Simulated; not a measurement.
## ZrP, relaxed from a wurtzite start to space group P6_3/mmc (read at 0.02 Å)

Method: PBE, scalar-relativistic; no spin polarisation; PAW, 420 eV, Γ-centred 10×10×8 mesh, 0.05 eV Gaussian smearing. The datasets are the program's generated set soft_2.

```yaml
crystal:
  lattice:
    - [4.46825, 0.00000, 0.00000]
    - [-2.23413, 3.86962, 0.00000]
    - [0.00000, 0.00000, 5.20611]
  atoms:
    - { symbol: Zr, position: [0.66667, 0.33333, 0.06260] }
    - { symbol: Zr, position: [0.33333, 0.66667, 0.56260] }
    - { symbol: P, position: [0.66667, 0.33333, 0.56260] }
    - { symbol: P, position: [0.33333, 0.66667, 0.06260] }
```

This is a trial structure; measured cells of the compound in the Crystallography Open Database are in space group Fm-3m (rock salt).

The geometry was relaxed with PBE and stays fixed; the gap of the first row includes a band path, the others are on their meshes. A negative pressure means that the level wants a smaller cell.

| level | k-mesh | gap (eV) | P (GPa) | rough cost (core-min) |
| --- | --- | --- | --- | --- |
| PBE | 10×10×8 | metal | 0.0 | – |
| LDA | 10×10×8 | metal | -5.2 | 0.14 |
| r²SCAN | 10×10×8, 500 eV | metal | -0.2 | 0.4 |
| PBE with spin–orbit coupling | 10×10×8 | metal | 0.0 | 1.5 |

Problem. And under PBEsol (10×10×8): gap, pressure?

Solution. Gap zero (metallic), pressure -3.2 GPa; cost of the order of 9 core-seconds.

Problem. What do the gap and the pressure become under HSE06 (6×6×4)?

Solution. Gap zero (metallic), pressure -1.3 GPa; cost roughly 90 core-seconds.

**Why the levels differ.**

To first order a pressure P at this geometry moves the equilibrium volume by ΔV/V ≈ P/B0, with B0 = 104 GPa from PBE's equation of state: PBEsol −3.17/103.6 = −3.1 %, about 21.8 Å³/atom; LDA −5.20/103.6 = −5.0 %, about 21.4 Å³/atom; HSE06 −1.34/103.6 = −1.3 %, about 22.2 Å³/atom (from 22.50). These are estimates, not relaxations.

The pressures rise from LDA over PBEsol to PBE. The gradient terms favour an uneven density and so weaken the binding; PBEsol's are smaller than PBE's, and LDA has none.

The hybrid's mesh is coarser. The hybrid's pressure is less tightly converged. Pressures are a third of the stress tensor's trace; costs are rough, on shared cores (Arm Neoverse V2).
